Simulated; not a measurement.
Here is an unrelaxed guess for Pd2PtSe6.

```cif
data_structure
_symmetry_space_group_name_H-M 'P 1'
_symmetry_Int_Tables_number 1
_cell_length_a 3.9359
_cell_length_b 3.9359
_cell_length_c 16.0502
_cell_angle_alpha 90.000
_cell_angle_beta 90.000
_cell_angle_gamma 120.000
_cell_volume 215.33
loop_
_atom_site_label
_atom_site_type_symbol
_atom_site_fract_x
_atom_site_fract_y
_atom_site_fract_z
_atom_site_occupancy
Pd1 Pd 0.00000 0.00000 0.83333 1
Pd2 Pd 0.00000 0.00000 0.16667 1
Pt1 Pt 0.00000 0.00000 0.50000 1
Se1 Se 0.33333 0.66667 0.91667 1
Se2 Se 0.33333 0.66667 0.25000 1
Se3 Se 0.33333 0.66667 0.58333 1
Se4 Se 0.66667 0.33333 0.08333 1
Se5 Se 0.66667 0.33333 0.41667 1
Se6 Se 0.66667 0.33333 0.75000 1
```

Method: DFT PBE, scalar-relativistic, plane waves, PAW. Cutoff 420 eV; k points 6×6×1 on the computed 9-atom cell (Γ-centred); Gaussian smearing, width 0.10 eV; no spin polarisation.

Formation energies are uncorrected and refer to the elements' standard structures at the same level.

Problem. How far from equilibrium is it?

Solution. The pressure is -8.4 GPa (the mean over three directions, positive in compression), the largest force is 0.98 eV/Å, and the energy is −0.23 eV/atom against the elements. The shortest distance is 2.64 Å.

Problem. How much does it gain on relaxing, and where does it end?

Solution. Relaxing gains under 0.1 eV/atom (the start's value is from the coarse mesh, so the gain is rough) in 13 ionic steps and ends at −0.31 eV/atom on the finer mesh. The symmetry stays P-3m1 (No. 164). The volume per atom shrinks by 12.0 %, from 23.9 to 21.1 Å³. The shortest distance goes from 2.64 Å (Pd–Se and Pt–Se) to 2.54 Å (Pd–Se). Conventional cell: a = 3.797 Å, c = 15.187 Å. Pd is surrounded by 6 Se at 2.54 Å; around Pt lie 6 Se at 2.54 Å; Se on its first site has 3 Pd at 2.54 Å; 2 more sites not described.

The last run used a 12×12×4 mesh (in the run's order of axes) for its 9-atom cell and Gaussian smearing of 0.10 eV. No dispersion correction is applied, so the spacing and binding between layers, chains or molecules are poorly described. These runs have no spin–orbit coupling, which can matter for Pt. The reference form of Se is held partly by dispersion forces, which this level lacks. The relaxation can't lower the symmetry of the start. Symmetry constrained the relaxation, so the result can be a saddle point.

Wall times with 9 atoms in the input, where recorded: PBE single point (3 runs), 7.9 to 40 s each; PBE cell relaxation (2 runs), 60 s to 8.4 min each. They ran on one thread of Intel Xeon at 2.7 GHz. Launch command: `dft run input.yaml --threads 1 --pin off --max-ram 2560MiB --backend cpu --events-out ev --progress --plain --runs-dir out`. This isn't a like-for-like benchmark. The hosts were shared, and the program was a development build.
